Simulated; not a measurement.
NaTa3O2 under compression: one row to predict

The structure comes from a generated guess, relaxed at this level; another structure or a mixture of phases may lie lower.

Theory: DFT PBE, scalar-relativistic, plane waves, PAW. The final run on the 6-atom cell used 420 eV, a Γ-centred 12×12×4 mesh, 0.10 eV smearing and no spin polarisation.

```cif
data_structure
_symmetry_space_group_name_H-M 'P-3m1'
_symmetry_Int_Tables_number 164
_cell_length_a 3.0405
_cell_length_b 3.0405
_cell_length_c 10.4874
_cell_angle_alpha 90.000
_cell_angle_beta 90.000
_cell_angle_gamma 120.000
_cell_volume 83.96
loop_
_atom_site_label
_atom_site_type_symbol
_atom_site_symmetry_multiplicity
_atom_site_Wyckoff_symbol
_atom_site_fract_x
_atom_site_fract_y
_atom_site_fract_z
_atom_site_occupancy
Na1 Na 1 b 0.00000 0.00000 0.50000 1
Ta1 Ta 1 a 0.00000 0.00000 0.00000 1
Ta2 Ta 2 d 0.66667 0.33333 0.77520 1
O1 O 2 d 0.66667 0.33333 0.34708 1
```

The cell was set to several volumes, with shape and atoms relaxed at each where symmetry leaves them free. Pressure is positive in compression, and energies count from the lowest row. No row has a gap on its mesh.

```tsv
row	V (Å³/atom)	P (GPa)	ΔE (meV/atom)
1	12.314	26.35	123.5
2	12.734	18.11	66.0
3	13.154	?	?
4	13.574	5.11	6.4
5	13.993	-0.02	0.0
6	14.413	-4.29	5.9
7	14.833	-7.87	21.9
8	15.393	-11.66	56.0
```

Task: Find B = −V·ΔP/ΔV from rows 4 and 6 and from rows 1 and 2, and from the two its slope B′ and its value B0 at zero pressure.

Result: Rows 4 and 6 give −(13.574 + 14.413)/2 × (-4.29 − (5.11))/(14.413 − 13.574) = 156.8 GPa at a mean pressure of 0.41 GPa. Rows 1 and 2 give −(12.314 + 12.734)/2 × (18.11 − (26.35))/(12.734 − 12.314) = 245.7 GPa at a mean pressure of 22.23 GPa. So B′ = (245.7 − 156.8)/(22.23 − (0.41)) = 4.07 and B0 = 156.8 − 4.07 × (0.41) = 155.1 GPa. A third-order Birch–Murnaghan fit to all the energies gives B0 = 154.1 GPa and B′ = 4.5.

Task: Estimate the pressure and energy of row 3.

Result: From row 5, V0 = 13.993 × (1 + (-0.02)/155.1) = 13.991 Å³/atom. Murnaghan's form P = (B0/B′)·[(V0/V)^B′ − 1] gives (155.1/4.07) × [(13.991/13.154)^4.07 − 1] = 10.88 GPa; the computed pressure is 11.14 GPa, so the estimate is off by -0.26 GPa. The work of compression from row 4, with the mean of the two pressures, gives ΔE = 6.4 + (10.88 + 5.11)/2 × (13.574 − 13.154)/160.2 × 1000 = 27.4 meV/atom (1 eV/Å³ = 160.2 GPa); the computed value is 27.6 meV/atom.

These runs have no spin–orbit coupling, which can matter for Ta. All volumes keep the k mesh of the relaxed cell. A structure relaxed within its symmetry needn't be a true minimum.

Run times: 9 of the runs behind this (inputs of 6 atoms; 1 unconverged or failed) lasted 95 s to 2.8 min of wall time each (median 2.1 min), on one thread of Intel Xeon at 2.5 GHz (Skylake/Cascade Lake). Of these: PBE cell relaxation, 1.9 min; PBE fixed-volume relaxation (7 runs), 1.8 to 2.8 min each. Launch command: `dft run input.yaml --threads 1 --pin off --max-ram 2560MiB --backend cpu --events-out ev --progress --plain --runs-dir out`. This isn't a like-for-like benchmark. The hosts were shared, so the times are rough. The program was a development build.
